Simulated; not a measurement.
Theory: DFT PBE, scalar-relativistic, plane waves, PAW. All cells share a 420 eV cutoff and Γ-centred k meshes spaced at most about 0.3 Å⁻¹ (2π included). No spin polarisation.

The zero of energy is the elements' standard structures at the same level (O₂ as a molecule); no fitted shifts are applied.

These are static total energies at zero pressure. The comparison covers the computed candidates alone. Kohn–Sham gaps at this level usually fall short of measured ones.

A search for MgZn₂O₃ gave 7 distinct relaxed structures, 1 of them from databases. Coordination counts O atoms around Mg and Zn (those within 1.25 times the shortest such distance or 1.15 times the sum of covalent radii). Cells relaxed within their symmetry can be saddle points.

Question: Which structure of MgZn₂O₃ came out lowest?

Answer: The one with Mg and Zn ordered on wurtzite sites, space group Cmc2_1 (No. 36), reached from: a cell proposed by chemical analogy. It has a = 9.847 Å, b = 5.685 Å, c = 5.262 Å, 12.3 Å³/atom, a gap of 1.62 eV on the mesh. Around Mg lie 4 O at 1.99 Å; Zn has 4 O at 2.00–2.01 Å; around O on a site of symmetry 1 lie 1 Mg at 1.99 Å and 3 Zn at 2.00–2.01 Å; O on a site of symmetry m is surrounded by 2 Mg at 1.99 Å and 2 Zn at 2.00 Å. Its energy over the elements is −1.828 eV/atom. It lies below the elements, which doesn't yet make it stable against other compounds or structures. It is an invented cell; the lowest one relaxed from a database has Mg and Zn ordered on rock salt sites, space group P-3m1 (No. 164) and lies 84 meV/atom higher.

```cif
data_structure
_symmetry_space_group_name_H-M 'Cmc2_1'
_symmetry_Int_Tables_number 36
_cell_length_a 9.8472
_cell_length_b 5.6854
_cell_length_c 5.2621
_cell_angle_alpha 90.000
_cell_angle_beta 90.000
_cell_angle_gamma 90.000
_cell_volume 294.60
loop_
_atom_site_label
_atom_site_type_symbol
_atom_site_symmetry_multiplicity
_atom_site_Wyckoff_symbol
_atom_site_fract_x
_atom_site_fract_y
_atom_site_fract_z
_atom_site_occupancy
Mg1 Mg 4 a 0.50000 0.16855 0.50112 1
Zn1 Zn 8 b 0.33335 0.33204 0.99847 1
O1 O 8 b 0.33430 0.33352 0.38096 1
O2 O 4 a 0.50000 0.16280 0.88003 1
```

Question: How much higher is the I-4m2 structure with 12.3 Å³/atom and coordination Mg 4, Zn 4 (reached from: a cell proposed by chemical analogy)?

Answer: 14 meV/atom. Its gap on the mesh is 1.41 eV.

Question: How much higher is the Immm structure with 10.0 Å³/atom and coordination Mg 6, Zn 6 (reached from: Li2HfO3 type (C2/m), changed on relaxing)?

Answer: 81 meV/atom. Its gap on the mesh is 1.56 eV.

Some types were kept out of the candidates beforehand, so the set may lack a known form.
